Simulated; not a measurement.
System: CeB₂C₂ (parent space group No. 131, strained and rattled), 10 atoms in the cell.

The calculation used a development build, PBE, plane waves, PAW datasets (generated hard set).

Cutoff 700 eV; k-mesh 3×3×2 Γ-centred; Fermi–Dirac smearing of 0.15 eV; no spin polarisation; no spin–orbit coupling.

```
CELL_PARAMETERS angstrom
3.85859 0.03979 0.01393
0.03979 3.79072 -0.07171
0.02737 -0.14088 7.55808
ATOMIC_POSITIONS crystal
Ce 0.21470 0.87114 0.57705
Ce 0.20154 0.84292 0.09642
B 0.42261 0.37336 0.83714
B 0.00436 0.37619 0.84531
B 0.72155 0.08845 0.34494
B 0.72018 0.65283 0.33532
C 0.74051 0.04390 0.83667
C 0.70674 0.68588 0.85265
C 0.04219 0.37695 0.34495
C 0.42296 0.38306 0.33654
```

Problem. Is the cell under compression or tension, and by how much?

Solution. The pressure is 0.85 GPa, so at these settings the cell is compressed and would expand on average; the stress has mixed signs (xx, yy, zz: -1.91, 1.99, 2.47 GPa).

Problem. Which atom feels the largest force? Give all forces.

Solution. C7, 3.324 eV/Å.

```
atom  Fx (eV/Å)  Fy (eV/Å)  Fz (eV/Å)
 Ce1      0.199      0.194      1.176
 Ce2      0.646      1.001     -0.448
  B3      1.863     -0.444      0.193
  B4     -1.099     -0.902     -0.182
  B5      0.364      0.414     -0.205
  B6      0.608      0.571      0.132
  C7     -1.972      2.671      0.162
  C8      0.897     -1.868     -0.666
  C9      0.318     -0.495     -0.268
 C10     -1.823     -1.142      0.108
```

The stress includes the program's correction for the finite plane-wave basis.

The k-mesh is coarse, so these values belong to this mesh and can lie far from the converged ones. The open f shell is treated without spin here, so this is a model state and not the ground state.
